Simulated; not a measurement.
Computed with an electronic-structure code, DFT PBE, scalar-relativistic, plane waves, PAW. Settings: cutoff 420 eV, Γ-centred meshes spaced at most about 0.3 Å⁻¹, and about 0.25 Å⁻¹ or finer for metals (2π included), Gaussian smearing. Collinear spin in cells that started with moments and kept them past the coarse steps, no spin elsewhere.

These are static total energies at zero pressure.

Compare these two cells of Ti₃NO₂, each relaxed at this level.

A. (no spin) Space group P-3m1 (No. 164), trigonal, a = 2.974 Å, c = 7.690 Å. Around Ti on a site of symmetry 3m lie 3 N at 2.06 Å, 3 O at 2.20 Å and 9 Ti at 2.86–2.97 Å; Ti on a site of symmetry -3m is surrounded by 6 O at 2.17 Å; around N lie 6 Ti at 2.06 Å; O is surrounded by 6 Ti at 2.17–2.20 Å.

B. (site moments under 0.1 μB) Space group P-6m2 (No. 187), hexagonal, a = 2.857 Å, c = 8.324 Å. Ti on a site of symmetry -6m2 is surrounded by 6 O at 2.15 Å and 8 Ti at 2.84–2.86 Å; around Ti on a site of symmetry 3m lie 3 N at 2.12 Å, 3 O at 2.20 Å, 1 Ti at 2.65 Å and 7 Ti at 2.84–2.86 Å; N has 6 Ti at 2.12 Å; O has 6 Ti at 2.15–2.20 Å.

Task: Which form is favoured at zero pressure, and by what margin per atom?

Result: A is lower, by 27 meV/atom. A has N and O ordered on rock salt sites, space group P-3m1 (No. 164), 9.8 Å³/atom and no gap on its mesh; B has N and O ordered on tungsten carbide sites, space group P-6m2 (No. 187), 9.8 Å³/atom and no gap. Both come from invented guesses.

In P-3m1 an odd number of electrons in the primitive cell allows no gap without spin; a larger cell or a magnetic state could open one. Cells relaxed within their symmetry can be saddle points.

The octahedral rock salt arrangement is preferred over the trigonal-prismatic one, but only by 27 meV/atom, so the two coordination types compete closely. Electron count probably explains this. TiN, with one d electron per Ti, favours rock salt, whereas the additional electron in TiO brings it to the filling at which tungsten carbide itself is stable, and Ti₃NO₂ lies between them.

The distances suggest where the balance tips. Ti–N bonds are 2.06 Å in A but 2.12 Å in B, while the Ti–O ranges largely overlap. B instead gains a short Ti–Ti contact of 2.65 Å, consistent with d–d bonding, which apparently does not make up for the weaker Ti–N bonding. With both cells at 9.8 Å³/atom, moderate pressure should do little to change the order.

The comparison does not establish stability against separation into TiN and titanium oxides, or against the disordered, vacancy-containing rock salt phases typical of titanium oxynitrides.

Timing: of two of the runs behind this (PBE cell relaxation; inputs of 6 atoms), the shorter took 2.4 min of wall time and the longer 10 min, on one thread of Intel Xeon at 2.5 GHz (Skylake/Cascade Lake). Launch command: `dft run input.yaml --threads 1 --pin off --max-ram 2560MiB --backend cpu --events-out ev --progress --plain --runs-dir out`. The hosts were shared, so the times are rough. The program was a development build.
